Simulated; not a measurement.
# Charge transition levels of a N vacancy in wurtzite GaN

Supercell of 95 atoms (a = 9.548 Å, b = 11.025 Å, c = 10.371 Å, α = 90.00°, β = 90.00°, γ = 90.00°), the single k point (¼, ¼, ¼) without its symmetry partners, the program with PAW and plane waves, without spin–orbit coupling. Each charge state was relaxed with PBEsol; other functionals are single points on PBEsol atoms; where several starts ran, each row takes the lowest. The valence top and gap of the host come from its small cell on a dense mesh, with the band extrema sought between the mesh points, lined up by the mean potential. Energies hold the monopole and alignment terms (assumed dielectric constant 9.5) and put the Fermi level at the host's valence top.

PBEsol (host gap 1.87 eV):

| charge | energy less that of q = +3 (eV) | moment (μB) | nearest atoms to the placed atom or the middle of the vacant sites (Å) |
| --- | --- | --- | --- |
| +3 | 0.000 | 0 (no spin) | Ga 2.33, Ga 2.33, Ga 2.35, Ga 2.39 |
| +2 | -0.197 | 1.0 | Ga 2.12, Ga 2.12, Ga 2.14, Ga 2.19 |
| +1 | -0.518 | 0.0 | Ga 1.95, Ga 1.96, Ga 1.96, Ga 1.98 |
| 0* | 1.683 | 1.0 | Ga 1.85, Ga 1.88, Ga 1.90, Ga 1.91 |
| −1* | 4.006 | 0 (no spin) | Ga 1.77, Ga 1.83, Ga 1.83, Ga 1.84 |

(1) Where do the PBEsol transition levels lie? A level (q/q′) is [E(q′) − E(q)]/(q − q′).

HSE06 (host gap 3.19 eV):

```tsv
charge	energy less that of q = +3 (eV)	moment (μB)	nearest atoms to the placed atom or the middle of the vacant sites (Å)
+3	0.000	0 (no spin)	Ga 2.33, Ga 2.33, Ga 2.35, Ga 2.39
+2	0.463	1.0	Ga 2.12, Ga 2.12, Ga 2.14, Ga 2.19
+1	0.832	0 (no spin)	Ga 1.95, Ga 1.95, Ga 1.95, Ga 1.99
0	3.914	1.0	Ga 1.85, Ga 1.88, Ga 1.90, Ga 1.91
−1	7.137	0 (no spin)	Ga 1.77, Ga 1.82, Ga 1.83, Ga 1.84
```

(2) Where do the HSE06 transition levels lie? A level (q/q′) is [E(q′) − E(q)]/(q − q′).

(3) By HSE06 the formation energies against the elements at the valence top are 0.29 eV (q = +3), 0.75 eV (q = +2), 1.12 eV (q = +1), 4.20 eV (q = 0), 7.43 eV (q = −1). Which of these states is stable with the Fermi level 1.59 eV above the valence top?

* the charge sits partly or wholly in a band of the host, so this cell can't place a level with this state, and a match or miss with it says little.

A level within a few tenths of an eV of an edge may be shallow, or near the edge only because that functional's gap is too small. A cell of this size at one k point can't place a shallow carrier.

Semilocal functionals tend to spread a hole or an electron that a hybrid traps, and a hybrid on PBEsol atoms lacks the distortion that traps it.

Each state relaxed from few starts and may have missed a lower structure; the structure can change with the charge, also beyond the atoms listed.

The alignment term reaches 0.68 eV here, and the levels are uncertain by a good part of that.

By PBEsol the host's top filled band at this k point lies 0.13 eV below the valence top and its lowest empty band 1.00 eV above the conduction edge. A charge in those bands shifts the levels by as much, and the point-charge term doesn't apply to it.

A level outside the gap means that one of its two charge states isn't stable for a Fermi level in the gap, in this cell.

## Answers

(1) Among the charges computed, from the valence top: (+3/+1) at -0.26 eV, below the gap; (+1/0) at 2.20 eV (with a starred state), above the gap; (0/−1) at 2.32 eV (with a starred state), above the gap. The state +2 is never the lowest among those computed.

(2) Among the charges computed, from the valence top: (+3/+1) at 0.42 eV; (+1/0) at 3.08 eV; (0/−1) at 3.22 eV, above the gap. The state +2 is never the lowest among those computed.

(3) E(q) + q·E_F gives 5.06 eV (q = +3), 3.93 eV (q = +2), 2.71 eV (q = +1), 4.20 eV (q = 0), 5.84 eV (q = −1), so q = +1.

With HSE06, the nitrogen vacancy is +1 over most of the gap and turns +3 only low in it, at 0.42 eV. The four surrounding Ga dangling bonds combine into a symmetric state that is filled in +1, half filled in +2 and empty in +3. Emptying it removes the Ga–Ga bonding and exposes the cations' mutual repulsion, so the neighbours move outward from about 1.95 Å to at least 2.33 Å. This relaxation favours losing two electrons together, though +2 is missed by so little that the negative-U order remains tentative. PBEsol puts the same transition below the valence top, probably because the hybrid lowers the N 2p band edge more than the Ga-derived state.

The low cost of +3 at the valence top suggests that the vacancy compensates acceptors, the more so in nitrogen-poor growth. For +1 the cost rises with the Fermi level, reaching 2.71 eV near midgap, which argues against the isolated vacancy as a major equilibrium source of n-type conductivity under nitrogen-rich conditions.

Wall-clock times, where recorded: PBEsol relaxation (3 runs, 95 atoms), 6.1 to 9.6 s each on one NVIDIA GB200 GPU, with 8 threads; PBEsol single point (3 runs, 4 to 96 atoms), 2 to 21 s each on 2 to 8 threads, plus one NVIDIA GB300 GPU for one of the runs; HSE06 single point (8 runs, 4 to 96 atoms), 35 s to 13 min each on 2 to 8 threads, plus one NVIDIA GB200 or GB300 GPU for 6 of the runs. They ran on 2 to 8 threads of Arm Neoverse V2 (where recorded), plus one NVIDIA GB200 or GB300 GPU for 10 of the runs. The times give a sense of scale, and aren't a controlled comparison. Some machines were shared with other jobs. The program was a development build.
